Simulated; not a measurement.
A free-standing Janus 2H monolayer of HfOSe, relaxed with r2SCAN. In-plane lattice: a = 3.359 Å, b = 3.359 Å, γ = 120.0°; thickness between the outer nuclei 2.77 Å. Hf is surrounded by 3 O at 2.15 Å and 3 Se at 2.67 Å; O is surrounded by 3 Hf at 2.15 Å and 1 Se at 2.77 Å; Se is surrounded by 3 Hf at 2.67 Å and 1 O at 2.77 Å.

The axes x, y and z are those of this cell:
```
CELL_PARAMETERS angstrom
3.35914 0.00000 0.00000
-1.67957 2.90910 0.00000
0.00000 0.00000 30.50684
ATOMIC_POSITIONS crystal
Hf 0.33333 0.66667 0.30493
O 0.66667 0.33333 0.33554
Se 0.66667 0.33333 0.24458
```
Two periodic directions, a and b.

Unstrained: PBE gives an indirect gap of 0.577 eV, from Γ to Γ–M (0.90 of the way from Γ); the least direct gap is 1.345 eV at Γ–M (0.83 of the way from Γ). With r2SCAN the valence top lies at Γ and the conduction bottom at Γ–M (0.90 of the way from Γ), 0.847 eV higher; the smallest vertical gap, at Γ–M (0.83 of the way from Γ), is 1.671 eV. With HSE06 the valence top lies at Γ and the conduction bottom at M, 1.212 eV higher; the smallest vertical gap, at Γ–M (0.90 of the way from Γ), is 2.124 eV. Meshes: PBE 12×12×1, r2SCAN 12×12×1, HSE06 6×6×1. Strains are changes of length per length, and xy shears are angles. After each strain the atoms were relaxed again with r2SCAN within the symmetry that the strain leaves, so tilts or polar shifts that break it weren't tested; points keep the names that they have in the unstrained zone. These are computed values for a spin-unpolarised cell that may be hypothetical; none is a measurement.

(1) Apply xy shear, engineering strain (angle) -2.5 %. How far does the gap move, against the unstrained cell?

(2) Apply uniaxial -2.0 % along x, other directions held. How far does the gap move, against the unstrained cell?

(3) Apply in-plane biaxial -2.0 %. How far does the gap move, against the unstrained cell?

(4) Estimate what in-plane biaxial +0.5 % does to the gap.

(5) Order the strained cells by their HSE06 gap, smallest first.
A. in-plane biaxial -2.0 %
B. xy shear, engineering strain (angle) -2.5 %
C. in-plane biaxial +0.5 %
D. uniaxial -2.0 % along x, other directions held

Answers

(1) PBE: the gap goes from 0.577 to 0.445 eV (-0.132 eV); the edges go from Γ → Γ–M (0.90) to Γ → Γ–M (0.92). HSE06: the gap goes from 1.212 to 1.067 eV (-0.145 eV).

(2) PBE: the gap goes from 0.577 to 0.339 eV (-0.238 eV). r2SCAN: the gap goes from 0.847 to 0.594 eV (-0.253 eV). HSE06: the gap goes from 1.212 to 0.949 eV (-0.263 eV). The r2SCAN energy rises by 5.8 meV an atom.

(3) PBE: the gap goes from 0.577 to 0.355 eV (-0.222 eV); the edges go from Γ → Γ–M (0.90) to Γ → Γ–M (0.86). r2SCAN: the gap goes from 0.847 to 0.614 eV (-0.233 eV); the edges go from Γ → Γ–M (0.90) to Γ → Γ–M (0.86). HSE06: the gap goes from 1.212 to 0.965 eV (-0.247 eV). The r2SCAN energy rises by 15.9 meV an atom.

(4) PBE: the gap goes from 0.577 to 0.629 eV (+0.052 eV); the edges go from Γ → Γ–M (0.90) to Γ → Γ–M (0.91). r2SCAN: the gap goes from 0.847 to 0.902 eV (+0.055 eV); the edges go from Γ → Γ–M (0.90) to Γ → M. HSE06: the gap goes from 1.212 to 1.270 eV (+0.058 eV). The r2SCAN energy rises by 0.9 meV an atom.

(5) D (0.95 eV), A (0.97 eV), B (1.07 eV), C (1.27 eV).

No spin-orbit coupling is included; it can move band edges with weight on the heavy atoms by tenths of an eV.

Where an edge lies off the special points, it is a point of the mesh or the k point where a search put PBE's edge or least direct gap, reused for the other functionals, whose own edges may lie a little apart.

The meshes of the hybrids are coarse, so their gaps aren't converged to the digits shown.

Wall times with 3 atoms in the input: PBE single point (5 runs), 7 to 24 s each on 2 threads; r2SCAN single point (4 runs), 16 to 36 s each on 2 threads; HSE06 single point (5 runs), 56 s to 1.8 min each on one NVIDIA H100 GPU, with 2 threads. They ran on 2 threads of AMD EPYC 7R13 (Zen 3), plus one NVIDIA H100 GPU for 5 of the runs. The times give a sense of scale, and aren't a controlled comparison. The hosts were shared, and the program was a development build.
